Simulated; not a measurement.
The guess for BeCd3Te4 was proposed by analogy with related compounds (P-4m2, No. 115). Its size is a guess.

```
Be Cd Te
1.0
     4.34500    0.00000    0.00000
     0.00000    4.34500    0.00000
     0.00000    0.00000   12.29000
Be Cd Te
1 3 4
Direct
  0.00000 0.00000 0.00000
  0.50000 0.50000 0.25000
  0.50000 0.50000 0.75000
  0.00000 0.00000 0.50000
  0.00000 0.50000 0.11000
  0.50000 0.00000 0.89000
  0.50000 0.00000 0.37000
  0.00000 0.50000 0.63000
```

Level of theory: DFT PBE, scalar-relativistic, plane waves, PAW. Cutoff 420 eV, Gaussian smearing, Γ-centred meshes. Cell and atoms relax first on a coarse mesh, the cell is then made exact in the group found at 0.06 to 0.08 Å, and last on a converged mesh; the steps can't lower the symmetry of their start. No spin polarisation.

A guess keeps its type if space group and coordination stay and the shape of the cell changes little (axis ratios within about 15 %, angles within 6°); the volume may change.

Problem. Does this structure survive the relaxation?

Solution. It keeps its type. The symmetry stays P-4m2 (No. 115). The volume per atom grows by 12.0 %, from 29.0 to 32.5 Å³. The shortest distance stays 2.56 Å (Be–Te). The ratio c/a of the conventional cell changes by a factor of 1.03. Counting neighbours within 15 % of an atom's shortest distance, the start has Be 4, Cd 4, Te 4 and the end Be 4, Cd 4, Te 4.

The last run used a 6×6×2 mesh (in the run's order of axes) for its 8-atom cell and Gaussian smearing of 0.02 eV. Spin–orbit coupling, which can matter for Te, is left out. A structure relaxed within its symmetry needn't be a true minimum. Another cell of the same search, in Pmn2_1, lies 33 meV/atom lower, so this cell isn't the stable form at this level.

Time and hardware: 3 of the runs behind this (PBE cell relaxation; inputs of 8 to 16 atoms) took 79 s to 2.8 min of wall time each, on 1 to 4 threads of Intel Xeon Platinum 8259CL (Skylake/Cascade Lake). Launch command of the longest: `dft run input.yaml --threads 1 --pin off --max-ram 2560MiB --backend cpu --events-out ev --progress --plain --runs-dir out`. The hosts were shared, so the times are rough. The program was a development build.
